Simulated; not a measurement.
## Si: from a guess to a relaxed structure

Level of theory: DFT PBE, scalar-relativistic, plane waves, PAW. Cutoff 420 eV, Gaussian smearing, Γ-centred meshes. Cell and atoms relax first on a coarse mesh and then on a finer one. In between, the cell is made exact in the group found at 0.06 Å. In metals the finer mesh still leaves noise of several meV/atom or more. The steps can't lower the symmetry of their start. No spin polarisation.

Recipe of this trial structure of Si: 4-connected net of one element (Cc, No. 9). The dimensions are guesses.

```
Si
1.0
     2.45340   -2.97416    0.00000
     2.45340    2.97416    0.00000
    -0.69512    0.00000    3.94357
Si
4
Direct
  0.96049 0.03951 0.50000
  0.03951 0.96049 0.00000
  0.63518 0.46338 0.41569
  0.46338 0.63518 0.91569
```

Energies count from the standard state of Si at the same level.

Task: Describe the relaxed structure.

Result: The symmetry goes from Cc (No. 9) to Immm (No. 71), and the primitive cell from 4 to 2 atoms. The volume per atom grows by 22.4 %, from 14.4 to 17.6 Å³. The shortest distance goes from 2.06 Å (Si–Si) to 2.37 Å (Si–Si). The energy falls by about 0.64 eV/atom (the start's value is from the coarse mesh). The end is written in a standard setting, so origin, axes and order of atoms can differ from the start's. Conventional cell: a = 3.278 Å, b = 3.472 Å, c = 6.187 Å. Si is surrounded by 5 Si at 2.37–2.50 Å.

```cif
data_structure
_symmetry_space_group_name_H-M 'P 1'
_symmetry_Int_Tables_number 1
_cell_length_a 3.9078
_cell_length_b 3.9078
_cell_length_c 3.9078
_cell_angle_alpha 130.397
_cell_angle_beta 127.257
_cell_angle_gamma 75.317
_cell_volume 35.21
loop_
_atom_site_label
_atom_site_type_symbol
_atom_site_fract_x
_atom_site_fract_y
_atom_site_fract_z
_atom_site_occupancy
Si1 Si 0.30865 0.80865 0.50000 1
Si2 Si 0.69135 0.19135 0.50000 1
```

Task: Give its energy and gap.

Result:

- Energy over the standard state: +0.28 eV/atom
- Gap on the 24×24×24 mesh of the 2-atom cell: 0 eV (a metal)

So it is a metastable form at best.

The last run used Gaussian smearing of 0.10 eV. A later test with randomly moved atoms came back to the same energy, though modes that don't fit the test's cell weren't probed.

Wall times, where recorded: PBE single point (4 atoms), 4 s; PBE cell relaxation (2 runs, 2 to 4 atoms), 28 s to 4.9 min each. They ran on one thread of Intel Xeon Platinum 8375C (Ice Lake). Launch command: `dft run input.yaml --threads 1 --pin off --max-ram 2560MiB --backend cpu --events-out ev --progress --plain --runs-dir out`. The times give a sense of scale, and aren't a controlled comparison. The hosts were shared with other jobs. The program was a development build.
